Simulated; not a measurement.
## Polymorphs of Na₂YC₄

Computed with DFT PBE, scalar-relativistic, plane waves, PAW. Settings: cutoff 420 eV, Γ-centred meshes spaced at most about 0.3 Å⁻¹, and about 0.25 Å⁻¹ or finer for metals (2π included), Gaussian smearing. No spin polarisation.

Formation energies are uncorrected and refer to the elements' standard structures at the same level.

Temperature and zero-point effects are left out. The comparison covers the computed candidates alone. The reference form of C is held partly by dispersion forces, which this level lacks.

Invented guesses were relaxed alike, and ends that match in structure were merged. ΔE counts from the first row. Coordination counts C atoms around Na and Y (those within 1.25 times the shortest such distance or 1.15 times the sum of covalent radii, 1.27 where that leaves under three; a plus sign parts nearer from farther groups; the shortest distance is added where it exceeds 1.18 times the sum of covalent radii). The ends were matched against large subsets of the Crystallography Open Database and the Materials Project, so a missing match doesn't prove that a structure is unreported.

```
#  reached from  type and space group  atoms  Å³/atom           coordination  ΔE (meV/atom)  gap on mesh (eV)  in databases
1   random cell      P4/mmm (No. 123)      7     31.2              Na 2, Y 8              0              0.00      no match
2   random cell       I-4m2 (No. 119)      7     16.8          Na 1+4, Y 2+4            639              0.00      no match
3   random cell      I4/mmm (No. 139)      7     17.2  Na 4, Y 48 from 5.6 Å            694              0.00      no match
```

The lowest: Space group P4/mmm (No. 123), tetragonal, a = 7.002 Å, c = 4.456 Å. Na is surrounded by 2 C at 2.43 Å; around Y lie 8 C at 2.47 Å; C has 2 C at 1.51 Å, 1 C at 2.13 Å, 1 Na at 2.43 Å and 2 Y at 2.47 Å. Its energy over the elements is +0.77 eV/atom. A positive value: parting into the elements would lower its energy. An observed structure of this formula, if there is one, may be missing.

```
Na Y C
1.0
     7.00224    0.00000    0.00000
     0.00000    7.00224    0.00000
     0.00000    0.00000    4.45620
Na Y C
2 1 4
Direct
  0.50000 0.00000 0.00000
  0.00000 0.50000 0.00000
  0.00000 0.00000 0.50000
  0.15234 0.00000 0.00000
  0.84766 0.00000 0.00000
  0.00000 0.15234 0.00000
  0.00000 0.84766 0.00000
```

The second: Space group I-4m2 (No. 119), tetragonal, a = 5.691 Å, c = 7.255 Å. Around Na lie 1 C at 2.38 Å, 1 Na at 2.49 Å, 2 Y at 2.90 Å and 4 C at 2.90–2.94 Å; Y has 2 C at 2.31 Å, 4 Na at 2.90 Å and 4 C at 3.37 Å; C on a site of symmetry 2mm is surrounded by 1 C at 1.32 Å and 1 Y at 2.31 Å; around C on a site of symmetry -4m2 lie 2 Na at 2.38 Å; 1 more site not described. Counting C atoms around Na and Y, the first has Na 2, Y 8 and the second has Na 1+4, Y 2+4. The first and the second both hold C–C units of three or more atoms. Cells relaxed within their symmetry can be saddle points.

```
Na Y C
1.0
    -2.84530    2.84530    3.62773
     2.84530   -2.84530    3.62773
     2.84530    2.84530   -3.62773
Na Y C
2 1 4
Direct
  0.82849 0.82849 0.00000
  0.17151 0.17151 0.00000
  0.75000 0.25000 0.50000
  0.06787 0.56787 0.50000
  0.43213 0.93213 0.50000
  0.50000 0.50000 0.00000
  0.25000 0.75000 0.50000
```

Some candidate types were left out of the draw beforehand, so a known form may be missing.
